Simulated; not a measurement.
Crystal: InHg.

```
In Hg
1.0
     0.00000    3.06885    3.06885
     3.06885    0.00000    3.06885
     3.06885    3.06885    0.00000
In Hg
1 1
Direct
  0.00000 0.00000 0.00000
  0.50000 0.50000 0.50000
```

The cell was built by a generator and needn't be a form met in nature.

Base run:

| Quantity | Value |
| --- | --- |
| Program | unnamed code |
| Functional | revPBE |
| Potentials or basis | built-in PAW |
| Cutoff | 420 eV (not typed: the program's choice for these potentials) |
| k mesh | 8 × 8 × 8 |
| Occupations | fermi-dirac, width 0.05 eV |
| Spin | no spin polarisation |

Its results: band gap on the k mesh none (metal or under the smearing width); pressure 1.4 GPa.

The run is repeated on the same cell with these changes: functional from revPBE to PBEsol. What comes out?

Band gap on the k mesh none (metal or under the smearing width); pressure -2.9 GPa.

PBEsol binds more tightly than revPBE, so the same cell stands under less pressure.

Caveats: spin-orbit coupling is left out, which moves the levels of the heavy elements; the PAW data sets come from PBE, with cores solved anew for the run's functional, which leaves a small shift of forces and pressure.

Wall time of the runs with 2 atoms in the input: PBEsol band structure, 2.5 s; revPBE band structure, 3.2 s. They ran on 2 threads of Arm Neoverse V2. Each time covers all that its run computed. The hosts were shared, and the program was a development build.
